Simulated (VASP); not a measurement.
Wanted: the native input for a VASP 6.6.1 run.

```
Task                   : work function
Functional             : LDA
Potentials or basis    : VASP PAW LDA potentials, release 64 (Ti_sv, O, Sr_sv)
Cutoff                 : 520 eV
k mesh                 : 9 × 9 × 1
Occupations            : gaussian, width 0.05 eV
Spin                   : no spin polarisation
Dipole correction      : yes
Further INCAR settings : ALGO = Normal; EDIFF = 1e-06
```

The structure of Sr2Ti3O8 lies in POSCAR:

```
Sr2Ti3O8                                
1.0
    3.8601100000      0.0000000000      0.0000000000
    0.0000000000      3.8601100000      0.0000000000
    0.0000000000      0.0000000000     27.3476830600
  Ti              O               Sr            
     3     8     2
Direct
     0.5000000000000000    0.5000000000000000    0.3624565169517383
     0.5000000000000000    0.5000000000000000    0.5000000000000000
     0.5000000000000000    0.5000000000000000    0.6375434830482618
     1.0000000000000000    0.5000000000000000    0.3598712802552385
     0.5000000000000000    0.0000000000000000    0.3598712802552385
     0.5000000000000000    0.5000000000000000    0.4292325036067867
     0.0000000000000000    0.5000000000000000    0.5000000000000000
     0.5000000000000000    0.0000000000000000    0.5000000000000000
     0.5000000000000000    0.5000000000000000    0.5707674963932131
     0.0000000000000000    0.5000000000000000    0.6401287197447617
     0.5000000000000000    0.0000000000000000    0.6401287197447617
     1.0000000000000000    0.0000000000000000    0.4256325934753460
     0.0000000000000000    0.0000000000000000    0.5743674065246539
```

The cell was built by a generator and needn't be a form met in nature.

These files were run (other wordings do the same):

INCAR

```
SYSTEM = Sr2Ti3O8
PREC = Accurate
ENCUT = 520
EDIFF = 1E-6
ISMEAR = 0
SIGMA = 0.05
LREAL = .False.
LASPH = .True.
NELM = 60
ALGO = Normal
ISIF = 2
LWAVE = .False.
LCHARG = .True.
LDIPOL = .True.
IDIPOL = 3
DIPOL = 0.5 0.5 0.500
LVHAR = .True.
LVACPOTAV = .True.
KPAR = 4
```

KPOINTS

```
regular mesh
0
Gamma
  9 9 1
  0 0 0
```

Potentials or basis: VASP PAW LDA potentials, release 64 (Ti_sv, O, Sr_sv).

Command:

```console
$ cat potpaw_LDA.64/Ti_sv/POTCAR potpaw_LDA.64/O/POTCAR potpaw_LDA.64/Sr_sv/POTCAR > POTCAR
$ mpirun -np 4 vasp_std > vasp.out
```

Results of the run:

```yaml
Largest_force: 0.017 eV/Å
Band_gap_on_the_k_mesh: 1.19 eV, indirect (least direct gap 1.86 eV)
Ionisation_potential_of_the_upper_face: 5.55 eV
```

Run time: 4.8 min on 4 MPI ranks on Intel(R) Xeon(R) Platinum 8488C (Sapphire Rapids), on a shared host, peak memory 0.58 GiB a rank.
